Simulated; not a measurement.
# AlGaN2: how the settings move a single-point run

Aim: see which settings change the result for AlGaN2, by how much, and at what cost. The cell is built on a prototype (ordering on zincblende) and needn't be the phase found in nature.

Program: an electronic-structure code. Level of theory: reference: DFT, HSE06, plane waves, PAW. These are calculated values, not measurements.

2 further runs of the same task are left out: 2 that didn't finish.

### 1 The structure to begin with

It takes space group R3m (No. 160, trigonal). The conventional cell has a = 3.135 Å, b = 3.135 Å, c = 15.360 Å, α = 90.00°, β = 90.00°, γ = 120.00°. Al (site symmetry 3m) is surrounded by 4 N at 1.88 to 1.91 Å. Around Ga (site symmetry 3m) lie 4 N at 1.93 to 1.96 Å. N (site symmetry 3m) has 3 Al at 1.91 Å and 1 Ga at 1.96 Å as nearest neighbours. N (site symmetry 3m) has 1 Al at 1.88 Å and 3 Ga at 1.93 Å as nearest neighbours.

Structure file:

```
CELL_PARAMETERS angstrom
1.56772 0.90513 5.12016
-1.56772 0.90513 5.12016
0.00000 -1.81025 5.12016
ATOMIC_POSITIONS crystal
Al 0.00026 0.00026 0.00026
Ga 0.49980 0.49980 0.49980
N 0.37234 0.37234 0.37234
N 0.87760 0.87760 0.87760
```

### 2 Baseline

input.yaml

```yaml
crystal:
  lattice:
    - [1.5677238935, 0.9051258119, 5.1201613484]
    - [-1.5677238935, 0.9051258119, 5.1201613484]
    - [0.0, -1.8102516238, 5.1201613484]
  atoms:
    - { symbol: Al, position: [1.0002576467, 0.0002576467, 0.0002576467] }
    - { symbol: Ga, position: [0.4997971947, 0.4997971947, 0.4997971947] }
    - { symbol: "N", position: [0.37234282, 0.37234282, 0.37234282] }
    - { symbol: "N", position: [0.8776023386, 0.8776023386, 0.8776023386] }
kpoints:
  mp_grid: { grid: [4, 4, 4] }
hamiltonian:
  xc: hse06
scf:
  occupations: { method: fixed }
  n_extra_bands: 5
output:
  forces: true
  stress: true
  eigenvalues: true
```

Started as:

```
dft run input.yaml --threads 4 --pin off --max-ram 3686MiB --backend cpu --events-out ev --progress --plain --runs-dir out
```

### 3 Changed: exchange pbe, correlation pbe, coeff 0.35, omega 0.1

Edit input.yaml of step 2 so:

```diff
@@ -13,3 +13,3 @@
 hamiltonian:
-  xc: hse06
+  xc: { exchange: pbe, correlation: pbe, exx: { coeff: 0.35, omega: 0.1 } }
 scf:
```

### 4 Variant: exchange pbe, correlation pbe, coeff 0.05

Edit input.yaml of step 2 so:

```diff
@@ -13,3 +13,3 @@
 hamiltonian:
-  xc: hse06
+  xc: { exchange: pbe, correlation: pbe, exx: { coeff: 0.05 } }
 scf:
```

### 5 Variant: ecutwfc 750

Edit input.yaml of step 2 so:

```diff
@@ -21 +21,3 @@
   eigenvalues: true
+basis:
+  ecutwfc: 750
```

### 6 Changing settings: mixing.ndim 2

Edit input.yaml of step 2 so:

```diff
@@ -17,2 +17,4 @@
   n_extra_bands: 5
+  mixing: { ndim: 2 }
+  max_iter: 99
 output:
```

What does the calculation give? Wanted: for each run, ending; energy change; pressure; gap; force.

**Answer**, as computed:

| run | ending | energy change | pressure (GPa) | gap (eV) | force (eV/Å) | cycles | time |
| --- | --- | --- | --- | --- | --- | --- | --- |
| reference | converged | 0 | -0.3 | 4.02 | 0.05 | 15 | 17 s |
| 1: exchange pbe, correlation pbe, coeff 0.35, omega 0.1 | converged | not comparable | -2.7 | 5.06 | 0.08 | 16 | 18 s |
| 2: exchange pbe, correlation pbe, coeff 0.05 | converged | not comparable | 4.2 | 3.10 | 0.07 | 11 | 15 s |
| 3: ecutwfc 750 | converged | -3.4 meV/atom | -0.3 | 4.03 | 0.05 | 15 | 40 s |
| 4: mixing.ndim 2 | converged | 0.0 meV/atom | -0.3 | 4.02 | 0.05 | 16 | 17 s |

Residual by cycle in the longest SCF loop of each run; runs are numbered as in the table. The quantity is the density residual dr2, in eV.

| cycle | reference | run 1 | run 2 | run 3 | run 4 |
| --- | --- | --- | --- | --- | --- |
| 1 | 0.0326 | 0.0557 | 0.00166 | 0.0343 | 0.0326 |
| 2 | 0.00394 | 0.00947 | 1.9e-4 | 0.00413 | 0.00394 |
| 3 | 0.0019 | 0.00453 | 6.4e-5 | 0.00205 | 0.0019 |
| 4 | 2.8e-4 | 4.4e-4 | 7.9e-6 | 2.0e-4 | 2.8e-4 |
| 5 | 2.8e-5 | 1.1e-4 | 8.9e-7 | 2.1e-5 | 2.4e-5 |
| 6 | 6.4e-6 | 1.1e-5 | 8.4e-8 | 5.5e-6 | 9.0e-6 |
| 7 | 3.4e-7 | - | - | 1.5e-6 | 8.8e-7 |

What this shows: Of the converged runs whose energies compare with the reference's, «ecutwfc 750» moves the energy most (-3.4 meV/atom) and «mixing.ndim 2» least (0.0 meV/atom).

Time and hardware: 5 timed runs behind this (inputs of 4 atoms) took 15 to 40 s of wall time each (median 17 s), on 4 threads (processor not recorded). Of these: HSE06 single point, 17 s. The program was a development build.
